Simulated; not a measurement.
Computed with an electronic-structure code, DFT PBE, scalar-relativistic, plane waves, PAW. All cells share a 420 eV cutoff and Γ-centred k meshes spaced at most about 0.3 Å⁻¹ (about 0.25 or finer for metals, 2π included). Spin is collinear in cells that carry moments; the others ran without spin or lost their moments.

Formation energies are uncorrected and refer to the elements' standard structures at the same level.

These are static total energies at zero pressure. The magnetic state reached may not be the lowest.

Other known phases may be missing, and cells that fell apart into unbonded atoms are left out.

Problem. Which compounds of Na and Mo are stable? The compositions tried were Na3Mo, Na2Mo, NaMo3, NaMo6.

Solution. Not one of these. All lie above the elements, the nearest, NaMo3, by 0.960 eV/atom.

Some candidate types were left out of the draw beforehand, so a known form may be missing.
